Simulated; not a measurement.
Level of theory: DFT PBE, scalar-relativistic, plane waves, PAW. All cells share a 420 eV cutoff and Γ-centred k meshes spaced at most about 0.3 Å⁻¹ (about 0.25 or finer for metals, 2π included). No spin polarisation.

Each guess is relaxed in cell and atoms at zero pressure, on a coarse mesh first where it starts far from rest and then on a converged one. The steps can't lower the symmetry of the start, but it can rise. Energies are static (0 K, no zero-point motion).

Two unrelaxed guesses for ZrZn₃N₂:

A.

```cif
data_structure
_symmetry_space_group_name_H-M 'P6/mmm'
_symmetry_Int_Tables_number 191
_cell_length_a 5.2793
_cell_length_b 5.2793
_cell_length_c 3.0728
_cell_angle_alpha 90.000
_cell_angle_beta 90.000
_cell_angle_gamma 120.000
_cell_volume 74.17
loop_
_atom_site_label
_atom_site_type_symbol
_atom_site_symmetry_multiplicity
_atom_site_Wyckoff_symbol
_atom_site_fract_x
_atom_site_fract_y
_atom_site_fract_z
_atom_site_occupancy
Zr1 Zr 1 a 0.00000 0.00000 0.00000 1
Zn1 Zn 3 g 0.50000 0.00000 0.50000 1
N1 N 2 c 0.33333 0.66667 0.00000 1
```

B.

```cif
data_structure
_symmetry_space_group_name_H-M 'Cmmm'
_symmetry_Int_Tables_number 65
_cell_length_a 4.8152
_cell_length_b 7.9906
_cell_length_c 3.8497
_cell_angle_alpha 90.000
_cell_angle_beta 90.000
_cell_angle_gamma 90.000
_cell_volume 148.12
loop_
_atom_site_label
_atom_site_type_symbol
_atom_site_symmetry_multiplicity
_atom_site_Wyckoff_symbol
_atom_site_fract_x
_atom_site_fract_y
_atom_site_fract_z
_atom_site_occupancy
Zr1 Zr 2 b 0.50000 0.00000 0.00000 1
Zn1 Zn 4 i 0.50000 0.33341 0.00000 1
Zn2 Zn 2 d 0.00000 0.00000 0.50000 1
N1 N 4 f 0.25000 0.25000 0.50000 1
```

Question: Where do they end, and which end is lower?

Answer: A ends lower, by 0.31 eV/atom. A: P6/mmm at 12.4 Å³/atom → P6/mmm at 12.5 Å³/atom; B: Cmmm at 12.3 Å³/atom → Cmmm at 13.6 Å³/atom. Counting N atoms around Zn and Zr (those within 1.25 times the shortest such distance or 1.15 times the sum of covalent radii, 1.27 where that leaves under three; the shortest distance is added where it exceeds 1.18 times the sum of covalent radii; a slash parts the counts of unlike sites), the end of A has Zr 6 from 2.9 Å, Zn 4 and the end of B has Zr 8 from 3.2 Å, Zn 4/4 from 2.8 Å. End of A. Conventional cell: a = 5.098 Å, c = 3.320 Å. Zr is surrounded by 6 N at 2.94 Å, 12 Zn at 3.04 Å and 2 Zr at 3.32 Å; around Zn lie 4 N at 2.22 Å, 4 Zn at 2.55 Å and 4 Zr at 3.04 Å; N has 6 Zn at 2.22 Å, 3 Zr at 2.94 Å and 3 N at 2.94 Å. End of B. Conventional cell: a = 5.547 Å, b = 9.866 Å, c = 2.973 Å. Zr has 2 Zn at 2.88 Å, 2 Zr at 2.97 Å, 4 Zn at 3.15 Å and 8 N at 3.20 Å; around Zn on a site of symmetry m2m lie 4 N at 2.07 Å, 2 Zn at 2.54 Å, 1 Zr at 2.88 Å and 4 Zn at 2.89–2.97 Å; around N lie 4 Zn at 2.07 Å, 2 N at 2.77 Å, 2 Zn at 2.83 Å, 2 N at 2.97 Å and 4 Zr at 3.20 Å; 1 more site not described.

Ends held by symmetry can be saddle points. Neither end is the lowest form computed: that has space group Cmmm (No. 65) and lies 270 meV/atom below the better end. Even the lowest of the cells shown lies +0.35 eV/atom against the elements. Some types were kept out of the candidates beforehand, so the set may lack a known form.
